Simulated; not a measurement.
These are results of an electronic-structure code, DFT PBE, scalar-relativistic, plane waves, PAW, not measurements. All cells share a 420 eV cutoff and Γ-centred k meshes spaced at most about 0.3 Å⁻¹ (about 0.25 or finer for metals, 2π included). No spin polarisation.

Temperature and zero-point effects are left out.

Two forms of Ba2C were relaxed alike.

1.

```yaml
crystal:
  lattice:
    - [-1.79528, 1.79528, 15.72231]
    - [1.79528, -1.79528, 15.72231]
    - [1.79528, 1.79528, -15.72231]
  atoms:
    - { symbol: Ba, position: [0.45002, 0.45002, 0.00000] }
    - { symbol: Ba, position: [0.20002, 0.70002, 0.50000] }
    - { symbol: Ba, position: [0.29998, 0.79998, 0.50000] }
    - { symbol: Ba, position: [0.54998, 0.54998, 0.00000] }
    - { symbol: C, position: [0.00000, 0.00000, 0.00000] }
    - { symbol: C, position: [0.75000, 0.25000, 0.50000] }
```

2.

```yaml
crystal:
  lattice:
    - [3.71250, 0.00000, 0.00000]
    - [0.00000, 8.83169, 0.00000]
    - [0.00000, 0.00000, 7.15666]
  atoms:
    - { symbol: Ba, position: [0.00000, 0.92382, 0.03661] }
    - { symbol: Ba, position: [0.00000, 0.07618, 0.53661] }
    - { symbol: Ba, position: [0.00000, 0.34023, 0.94186] }
    - { symbol: Ba, position: [0.00000, 0.65977, 0.44186] }
    - { symbol: C, position: [0.50000, 0.86267, 0.35486] }
    - { symbol: C, position: [0.50000, 0.13733, 0.85486] }
```

Question: Which form is favoured at zero pressure, and by what margin per atom?

Answer: Cell 2 is lower, by 54 meV/atom. Cell 1 has space group I4_1/amd (No. 141), 33.8 Å³/atom and no gap on its mesh; cell 2 has space group Pmc2_1 (No. 26), 39.1 Å³/atom and no gap. Counting C atoms around Ba (those within 1.25 times the shortest such distance or 1.15 times the sum of covalent radii; a slash parts the counts of unlike sites), cell 1 has Ba 4 and cell 2 has Ba 2/4. The lower one is the more open, so pressure narrows the difference. Even the lower one lies +0.69 eV/atom against the reference forms of the elements (uncorrected), so neither is stable at this level. Both come from invented guesses. The lowest form computed isn't among them: it has the anti-cadmium iodide type, space group P-3m1 (No. 164), 38.0 Å³/atom and lies 133 meV/atom below the best shown.

Cells relaxed within their symmetry can be saddle points. Some types were kept out of the candidates beforehand, so the set may lack a known form.
